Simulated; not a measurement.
# Polymorphs of Sn5GeN2

Method: DFT PBE, scalar-relativistic, plane waves, PAW. All cells share a 420 eV cutoff and Γ-centred k meshes spaced at most about 0.3 Å⁻¹ (about 0.25 or finer for metals, 2π included). No spin polarisation.

The zero of energy is the elements' standard structures at the same level (N₂ as a molecule); no fitted shifts are applied. The references include grey tin.

Temperature and zero-point effects are left out. Larger cells and other orderings weren't all tried, so the list isn't exhaustive. No dispersion correction is applied, so the spacing and binding between layers, chains or molecules are poorly described (P-3m1), and this can change margins and order among such cells. The zero gap of I4/m, P-3m1 may come from the functional, which often closes small gaps.

Invented guesses were relaxed alike, and ends that match in structure were merged. ΔE counts from the first row. Coordination counts Ge or N atoms around Sn (for each partner element, those within 1.25 times its shortest distance or 1.15 times the sum of covalent radii, where it is the nearest in units of that sum or under 1.3; the shortest distance is added where it exceeds 1.18 times the sum of covalent radii; a slash parts the counts of unlike sites). The ends were matched against large subsets of the Crystallography Open Database and the Materials Project, so a missing match doesn't prove that a structure is unreported.

```json
{"#": "1", "reached from": "Li2BiF5 type (I4/m)", "type and space group": "I4/m (No. 87)", "atoms": "8", "Å³/atom": "22.7", "coordination": "Sn 2/3", "ΔE (meV/atom)": "0", "gap on mesh (eV)": "0.00", "in databases": "no match"}
{"#": "2", "reached from": "random cell", "type and space group": "Cmmm (No. 65)", "atoms": "8", "Å³/atom": "24.6", "coordination": "Sn 2/6 from 3.2 Å", "ΔE (meV/atom)": "110", "gap on mesh (eV)": "0.00", "in databases": "no match"}
{"#": "3", "reached from": "a cell proposed by chemical analogy", "type and space group": "P-3m1 (No. 164)", "atoms": "8", "Å³/atom": "21.2", "coordination": "Sn 3/3 from 3.1 Å/6 from 2.8 Å", "ΔE (meV/atom)": "197", "gap on mesh (eV)": "0.00", "in databases": "no match"}
```

The lowest: Space group I4/m (No. 87), tetragonal, a = 7.839 Å, c = 5.906 Å. Sn on a site of symmetry m is surrounded by 2 N at 2.21 Å, 1 Ge at 2.92 Å and 1 Sn at 3.07 Å; around Sn on a site of symmetry 4/m lie 2 Ge at 2.95 Å and 4 Sn at 3.07 Å; Ge has 6 Sn at 2.92–2.95 Å; around N lie 4 Sn at 2.21 Å. Its energy over the elements is +0.16 eV/atom. It can't be a ground state, since the elements alone are lower. An observed structure of this formula, if there is one, may be missing.

```cif
data_structure
_symmetry_space_group_name_H-M 'P 1'
_symmetry_Int_Tables_number 1
_cell_length_a 6.2804
_cell_length_b 6.2804
_cell_length_c 6.2804
_cell_angle_alpha 102.773
_cell_angle_beta 102.773
_cell_angle_gamma 123.906
_cell_volume 181.45
loop_
_atom_site_label
_atom_site_type_symbol
_atom_site_fract_x
_atom_site_fract_y
_atom_site_fract_z
_atom_site_occupancy
Sn1 Sn 0.14036 0.65535 0.79571 1
Sn2 Sn 0.65535 0.85964 0.51499 1
Sn3 Sn 0.34465 0.14036 0.48501 1
Sn4 Sn 0.85964 0.34465 0.20429 1
Sn5 Sn 0.50000 0.50000 0.00000 1
Ge1 Ge 0.00000 0.00000 0.00000 1
N1 N 0.25000 0.75000 0.50000 1
N2 N 0.75000 0.25000 0.50000 1
```

The second: Space group Cmmm (No. 65), orthorhombic, a = 6.989 Å, b = 7.492 Å, c = 7.504 Å. Sn on a site of symmetry mmm is surrounded by 2 N at 3.18 Å, 8 Sn at 3.35 Å and 4 N at 3.54 Å; Sn on a site of symmetry 2 has 2 Ge at 3.01 Å, 2 N at 3.07 Å, 5 Sn at 3.18–3.49 Å, 2 N at 3.70 Å and 2 Sn at 3.75 Å; Ge has 8 Sn at 3.01 Å and 4 N at 3.79 Å; N has 1 N at 1.12 Å, 5 Sn at 3.07–3.18 Å, 6 Sn at 3.54–3.70 Å and 2 Ge at 3.79 Å. The shortest distance is 2.21 Å (Sn–N) in the first and 1.12 Å (N–N) in the second. The second holds N–N pairs as short as in free N₂ molecules (shortest 1.12 Å); in the first the shortest N–N distance is 2.95 Å. Cells relaxed within their symmetry can be saddle points. Some types were kept out of the candidates beforehand, so the set may lack a known form.
